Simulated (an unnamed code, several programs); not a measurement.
CuScO2 in the 3R delafossite structure, relaxed with PBE in the unnamed code (plane waves, PAW): space group R-3m (No. 166), trigonal; conventional cell a = 3.244 Å, c = 17.146 Å, 13.02 Å³ an atom. Around Cu lie 2 O at 1.84 Å; around Sc lie 6 O at 2.13 Å; around O lie 1 Cu at 1.84 Å and 3 Sc at 2.13 Å. The cell was then scaled with its shape and fractional coordinates held, which makes it stiffer than a relaxed compression. All values are calculated for a non-magnetic cell, which may be hypothetical.

```tsv
V (Å³/atom)	E (meV/atom)
12.238	23.25
13.019	0.00
13.410	4.93
13.801	18.75
```

(1) Pass a cubic E = c₀ + c₁u + c₂u² + c₃u³, with u = V − 13.117 Å³, through these points.

(2) Where is the minimum, and what bulk modulus follows?

(3) Predict the energy and the pressure at the withheld volume, 12.629 Å³.

Results:

(1) c₀ = 0.31, c₁ = +6.465, c₂ = 33.059, c₃ = -4.5323 (meV and Å³).

(2) dE/du = 0 at u = -0.096, so V₀ = 13.02 Å³. B = V₀ d²E/dV² = 13.02 × (2c₂ + 6c₃u) = 13.02 × 68.725 = 895 meV/Å³, and 1 meV/Å³ is 0.16022 GPa: 143 GPa. A third-order Birch-Murnaghan fit to all five points gives 13.02 Å³ and 142 GPa.

(3) With u = -0.488: E ≈ 5.55 meV and P = −dE/dV ≈ +4.65 GPa. The run gives 5.52 meV and, from its stress, +4.64 GPa.

Timing: 5 of the runs behind this (PBE single point; inputs of 4 atoms) took 4.2 to 4.7 s of wall time each (median 4.5 s), on 2 threads of Arm Neoverse N1. Launch command: `dft run input.yaml --threads 2 --pin off --max-ram 2764MiB --backend cpu --events-out ev --progress --plain --runs-dir out`. The hosts were shared, and the unnamed code was a development build.
